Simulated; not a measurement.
# LaAg: pressure and dispersion energy against volume per atom

All results are calculated. Plane-wave density functional theory, PAW datasets, Gaussian smearing 0.05 eV: one cell with all forces under 0.002 eV/angstrom; stress (xx yy zz yz xz xy) and pressure positive in compression; spin moments; energy counted from the lowest of this functional's runs near zero pressure.

Cell of the first row (space group Pm-3m, No. 221):
```
CELL_PARAMETERS angstrom
3.70420 0.00000 0.00000
0.00000 3.70420 0.00000
0.00000 0.00000 3.70420
ATOMIC_POSITIONS crystal
La 0.00000 0.00000 0.00000
Ag 0.50000 0.50000 0.50000
```

Settings of every row: functional BLYP; exact exchange fraction 0; fraction rule fixed; exchange screening 0 Å⁻¹; dispersion D3(BJ); spin treatment none; moment partition spheres; spin axis none; wave cutoff 420 eV; k mesh 8x8x8; SCF start atoms; lower state search light; symmetry use detected.

Atom first moment, atom hubbard u: 0 on all atoms.

Limits: no spin-orbit coupling, which matters for these elements.

| row | volume per atom (Å³) | pressure (GPa) | dispersion energy (meV per atom) | energy above zero pressure cell (meV per atom) |
| --- | --- | --- | --- | --- |
| 1 | 25.413 | 2.69 | -1202.5 | 8.73 |
| 2 | 25.943 | 1.29 | -1177.7 | 2.15 |
| 3 | 26.472 | 0.04 | -1154.1 | 0 |
| 4 | 26.579 | -0.2 | -1149.5 | 0.05 |
| 5 | 27.002 | ? | ? | ? |
| 6 | 27.531 | -2.12 | -1109.9 | 7.16 |

Question: what pressure and dispersion energy should row 5 give?

Worked fit of pressure. Take u = (V_r/V)^(2/3) − 1 with V_r = 26.472 Å³ an atom, which is twice the finite (Eulerian) strain; such expansions in the strain, on which the Birch-Murnaghan equation of state is built, carry the rest volume and the bulk modulus. The shown rows have u = 0.02759, 0.01355, 0, -0.00269, -0.02581. Least squares give pressure = 0.038 + 89.61 × u + 234 × u² GPa; a straight line predicts inner rows, each left out in turn, worse (root mean square 0.081 against 0.0049 GPa). The rows lie off it by 0.00, -0.01, 0.00, 0.00, 0.00. The pressure vanishes at u = -0.0004, or V = 26.49 Å³ an atom, and there the bulk modulus at fixed shape and fractions is B = −V dP/dV = (2/3)(1 + u) dP/du = 59.6 GPa. The withheld row has u = -0.01313, so the fit gives 0.038 + 89.61 × (-0.01313) + 234 × (-0.01313)² = -1.10 GPa.

The calculation gave -1.1 GPa. The fit meets it to the printed digit.

Worked fit of dispersion energy. Take u = (V_r/V)^(2/3) − 1 with V_r = 26.472 Å³ an atom, which is twice the finite (Eulerian) strain; such expansions in the strain, on which the Birch-Murnaghan equation of state is built, carry the rest volume and the bulk modulus. The shown rows have u = 0.02759, 0.01355, 0, -0.00269, -0.02581. Least squares give dispersion energy = −1154.12 − 1732.4 × u − 756 × u² meV per atom; a straight line predicts inner rows, each left out in turn, worse (root mean square 0.26 against 0.047 meV per atom). All shown rows lie on it to the printed digit. The withheld row has u = -0.01313, so the fit gives −1154.12 − 1732.4 × (-0.01313) − 756 × (-0.01313)² = -1131.5 meV per atom.

The calculation gave -1131.5 meV per atom. The fit meets it to the printed digit.

The other values of row 5: energy above zero pressure cell 1.8 meV per atom.

Timing: 6 timed runs behind this (inputs of 2 atoms) needed 0.82 to 0.86 s of wall time each (median 0.85 s), on 4 threads of Arm Neoverse V1. Launch command: `dft run input.yaml --threads 4 --pin off --max-ram 6144MiB --backend cpu --events-out ev --progress --plain --runs-dir out`. The hosts were shared with other jobs. The program was a development build.
